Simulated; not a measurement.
**Relaxing gallium (beta-Sn type)**

Theory: DFT, revPBE, plane waves (420 eV) with PAW, scalar-relativistic. The PAW files were generated under PBE, with cores re-solved for the functional.

k-point mesh 12×12×8, Fermi-Dirac smearing 0.1 eV, no spin polarisation. Cell and atoms relax.

Starting structure:

```yaml
crystal:
  lattice:
    - [-2.6609524053, 2.6609524053, 1.4528800133]
    - [2.6609524053, -2.6609524053, 1.4528800133]
    - [2.6609524053, 2.6609524053, -1.4528800133]
  atoms:
    - { symbol: Ga, position: [0.0, 0.0, 0.0] }
    - { symbol: Ga, position: [0.75, 0.25, 0.5] }
hamiltonian:
  xc: revpbe
  pseudopotentials:
    kind: paw
    paw:
      Ga: "pseudopotentials/Ga.paw"
basis:
  ecutwfc: 420
  fft_grid_basis: typed
kpoints:
  mp_grid: { grid: [12, 12, 8], shift: [0, 0, 0] }
magnetization:
  spin_polarized: false
scf:
  occupations: { method: fermi_dirac, width: 0.1 }
relax:
  max_steps: 60
  f_tol: 0.01
  cell: {}
```

**Question.** What cell does the relaxation end in?

**Answer.** C2/c with a = 2.835 Å, b = 6.945 Å, c = 4.122 Å, β = 99.43°; 20.01 Å³ per atom against 20.57 at the start (-2.7 %).

The cell has left the beta-Sn structure type; it ends in C2/c.

**Question.** How much energy does the relaxation gain?

**Answer.** 29.6 meV per atom.

Path of the relaxation (the plane waves are chosen anew near the end, which can shift the energy a little):

```tsv
step	E − E(final) (meV/atom)	V (Å³/atom)	P (GPa)	max force (eV/Å)
0	29.60	20.575	-0.61	0.000
1	26.29	20.216	0.00	0.007
2	23.97	19.859	0.74	0.001
3	18.53	19.857	0.64	0.021
4	9.90	19.556	1.18	0.017
5	4.09	19.816	0.32	0.043
6	3.28	20.132	-0.27	0.038
7	1.68	19.973	-0.04	0.013
8	1.29	19.978	-0.05	0.004
9	1.27	19.901	0.13	0.002
10	1.22	19.952	0.00	0.000
11	0.22	19.952	0.14	0.001
12	0.03	19.990	0.06	0.001
13	0.02	20.010	0.02	0.001
14	0.00	20.010	0.01	0.001
```

The k-point mesh keeps fewer symmetry operations than the starting structure has, so the cell can leave it.

The revPBE relaxation behind this (2 atoms in its input) took 72 s of wall time on 2 threads of Intel Xeon 6975P-C (Granite Rapids). The host was shared, so the time is rough. The program was a development build.
